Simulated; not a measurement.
This SnGe structure is the end of a relaxation. The cell was found from a structure generator's guess, not taken from experiment.

Theory: DFT PBE, scalar-relativistic, plane waves, PAW. Cutoff 420 eV, Γ-centred mesh, Gaussian smearing, no spin polarisation.

```xyz
2
Lattice="3.4657 0.0000 0.0000 0.0000 3.4657 0.0000 0.0000 0.0000 3.9073" Properties=species:S:1:pos:R:3 pbc="T T T"
Sn    1.7329    1.7329    0.0000
Ge    0.0000    0.0000    1.9537
```

Formation energies are uncorrected and refer to the elements' standard structures at the same level. The references include grey tin.

**Question.** Find its symmetry and describe it.

**Answer.** P4/mmm (No. 123), the tetragonally distorted caesium chloride type. Conventional cell: a = 3.466 Å, c = 3.907 Å. Sn has 8 Ge at 3.13 Å, 4 Sn at 3.47 Å and 2 Sn at 3.91 Å; Ge is surrounded by 8 Sn at 3.13 Å, 4 Ge at 3.47 Å and 2 Ge at 3.91 Å.

**Question.** What is its formation energy per atom?

**Answer.** +0.22 eV/atom. It can't be a ground state, since the elements alone are lower.

**Question.** Is it a metal?

**Answer.** Yes, bands cross the Fermi level on the 18×18×12 mesh.

The last run used an 18×18×12 mesh (in the run's order of axes) for its 2-atom cell and Gaussian smearing of 0.10 eV. The end has Cmmm (No. 65) at a tolerance of 0.01 Å; the cell shown is made exact in the group found at 0.05 Å. A structure relaxed within its symmetry needn't be a true minimum.

Wall-clock times with 2 atoms in the input, where recorded: PBE single point, 3.2 s; PBE cell relaxation, 16 min. They ran on one thread of AMD EPYC (Zen 3). Launch command: `dft run input.yaml --threads 1 --pin off --max-ram 2560MiB --backend cpu --events-out ev --progress --plain --runs-dir out`. Each time covers all that its run computed. The hosts were shared, so the times are rough. The program was a development build.
